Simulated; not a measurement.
Method: DFT PBE, scalar-relativistic, plane waves, PAW. Cutoff 420 eV, Γ-centred meshes of about 0.25 Å⁻¹ or finer for metals and 0.3 Å⁻¹ for insulators (2π included), Gaussian smearing. Collinear spin where magnetic atoms keep a moment.

Relaxed structures of Sc6As, with energies over the first row. Coordination counts Sc atoms around As (those within 1.25 times the shortest such distance or 1.15 times the sum of covalent radii; a plus sign parts nearer from farther groups).

```json
{"#": "1", "form": "P-3m1", "sites": "Sc 2d, 2d, 2d; As 1a", "V (Å³/atom)": "24.5", "coordination": "As 6", "ΔE (meV/atom)": "0", "moments": "ferromagnetic moments up to 0.2 μB"}
{"#": "2", "form": "P6_3/m", "sites": "Sc 6h, 6h; As 2c", "V (Å³/atom)": "22.3", "coordination": "As 12", "ΔE (meV/atom)": "6", "moments": "no moments"}
{"#": "3", "form": "P-31m", "sites": "Sc 6k; As 1a", "V (Å³/atom)": "24.7", "coordination": "As 6", "ΔE (meV/atom)": "28", "moments": "no moments"}
{"#": "4", "form": "P6/mmm", "sites": "Sc 2c, 3g, 1a; As 1b", "V (Å³/atom)": "23.8", "coordination": "As 2+6", "ΔE (meV/atom)": "121", "moments": "no moments"}
```

A further structure, relaxed alike (no moments):

```cif
data_structure
_symmetry_space_group_name_H-M 'I4/mcm'
_symmetry_Int_Tables_number 140
_cell_length_a 11.1262
_cell_length_b 11.1262
_cell_length_c 5.2891
_cell_angle_alpha 90.000
_cell_angle_beta 90.000
_cell_angle_gamma 90.000
_cell_volume 654.76
loop_
_atom_site_label
_atom_site_type_symbol
_atom_site_symmetry_multiplicity
_atom_site_Wyckoff_symbol
_atom_site_fract_x
_atom_site_fract_y
_atom_site_fract_z
_atom_site_occupancy
Sc1 Sc 8 h 0.89123 0.39123 0.50000 1
Sc2 Sc 16 k 0.90364 0.79785 0.50000 1
As1 As 4 a 0.00000 0.00000 0.75000 1
```

Q: Place it among the others.

A: It is the lowest, 22 meV/atom below row 1, with space group I4/mcm (No. 140) and 23.4 Å³/atom. Counting Sc atoms around As, this cell has As 8 and row 1 has As 6. Sc on a site of symmetry m2m is surrounded by 2 Sc at 3.10 Å and 11 Sc at 3.38–3.58 Å; around Sc on a site of symmetry m lie 2 As at 2.82 Å, 4 Sc at 3.10–3.17 Å and 7 Sc at 3.38–3.52 Å; As is surrounded by 2 As at 2.64 Å and 8 Sc at 2.82 Å.

The k mesh leaves some 4 meV/atom of noise in the energy of each metallic cell. A magnetic state wasn't ruled out in cells without spin, among them I4/mcm, P6_3/m, P6/mmm. The magnetic state reached may not be the lowest. Trial moments fell under 0.15 μB along the way in I4/mcm, P6_3/m and P-31m; another start might hold them. With atoms moved at random, the further cell came back. Row 1, row 2, row 3 and row 4 had no clear such test and can be saddle points. Some structure types and database cells were kept out of the candidates from the start, so a known form may be missing.

Wall times with 7 to 14 atoms in the input, where recorded: PBE single point (4 runs), 23 s to 3 min each; PBE cell relaxation (5 runs), 72 s to 11 min each. They ran on one thread of Intel Xeon at 2.7 GHz. Launch command: `dft run input.yaml --threads 1 --pin off --max-ram 2560MiB --backend cpu --events-out ev --progress --plain --runs-dir out`. This isn't a like-for-like benchmark. The hosts were shared, and the program was a development build.
